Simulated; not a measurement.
A series in volume ratio on YS

Results calculated with an electronic-structure code, not measured. Plane-wave density functional theory, PAW datasets, Gaussian smearing 0.05 eV: equation of state, the given cell scaled in volume with shape and atoms relaxed at each volume.

The cell before it is scaled or strained (space group F-43m, No. 216):
```
cell vectors (Å)
   0.0000     3.0559     3.0559
   3.0559     0.0000     3.0559
   3.0559     3.0559     0.0000
atoms (fractions of the cell vectors)
Y   0.00000  0.00000  0.00000
S   0.25000  0.25000  0.25000
```

Settings of every row: paw set soft_2; functional r2SCAN; spin treatment none; moment partition spheres; spin axis none; wave cutoff 500 eV; k mesh 10x10x10; symmetry use detected.

Atom hubbard u: 0 on all atoms.

Limits: the cell comes from a prototype or a list of computed structures and needn't be the stable phase.

| row | volume ratio | V (Å³/atom) | pressure (GPa) | energy above given cell (meV per atom) |
| --- | --- | --- | --- | --- |
| 1 | 0.96 | 27.396 | 2.829 | 9.6 |
| 2 | 0.98 | 27.967 | 1.316 | 2.29 |
| 3 | 1 | 28.538 | 0.001 | 0 |
| 4 | 1.02 | 29.109 | -1.195 | 2.09 |
| 5 | 1.04 | 29.679 | -2.284 | 8.29 |
| 6 | 1.07 | 30.536 | ? | ? |

Question: what pressure and energy above given cell should row 6 give?

Worked fit of pressure. Take u = (V_r/V)^(2/3) − 1 with V_r = 28.538 Å³ an atom, which is twice the finite (Eulerian) strain; such expansions in the strain, on which the Birch-Murnaghan equation of state is built, carry the rest volume and the bulk modulus. The shown rows have u = 0.0276, 0.01357, 0, -0.01312, -0.0258. Least squares give pressure = −0.0051 + 95.004 × u + 268.39 × u² GPa; a straight line predicts inner rows, each left out in turn, worse (root mean square 0.091 against 0.02 GPa). The rows lie off it by 0.008, -0.018, 0.006, 0.010, -0.006 (root mean square 0.011 GPa). The withheld row has u = -0.04411, so the fit gives −0.0051 + 95.004 × (-0.04411) + 268.39 × (-0.04411)² = -3.674 GPa.

The calculation gave -3.759 GPa. The fit lies 0.085 GPa (2.3 % of the value, 1.3 % of the column's range) above it; its largest miss of a shown row is 0.018 GPa. This row lies beyond the range of the fit.

Worked fit of energy above given cell. Take u = (V_r/V)^(2/3) − 1 with V_r = 28.538 Å³ an atom, which is twice the finite (Eulerian) strain; such expansions in the strain, on which the Birch-Murnaghan equation of state is built, carry the rest volume and the bulk modulus. The shown rows have u = 0.0276, 0.01357, 0, -0.01312, -0.0258. Least squares give energy above given cell = −0.029 + 1.9 × u + 12565.1 × u² meV per atom; a straight line predicts inner rows, each left out in turn, worse (root mean square 4.2 against 0.042 meV per atom). The rows lie off it by 0.00, -0.02, 0.03, -0.02, 0.00. Its lowest point lies at u = -0.0001, or V = 28.54 Å³ an atom, and the curvature there gives the bulk modulus with shape and atoms relaxed, B = (4/9)(1 + u)² E″(u)/V = 62.7 GPa. The withheld row has u = -0.04411, so the fit gives −0.029 + 1.9 × (-0.04411) + 12565.1 × (-0.04411)² = 24.34 meV per atom.

The calculation gave 24.42 meV per atom. The fit lies 0.08 meV per atom (0.33 % of the column's range) below it; its largest miss of a shown row is 0.03 meV per atom. This row lies beyond the range of the fit.

Run times: 6 of the runs behind this (r2SCAN single point; inputs of 2 atoms) took 4.1 to 28 s of wall time each (median 4.6 s), on 2 threads of Arm Neoverse V2. Launch command: `dft run input.yaml --threads 2 --pin off --max-ram 2662MiB --backend cpu --events-out ev --progress --plain --runs-dir out`. The hosts were shared, so the times are rough. The program was a development build.
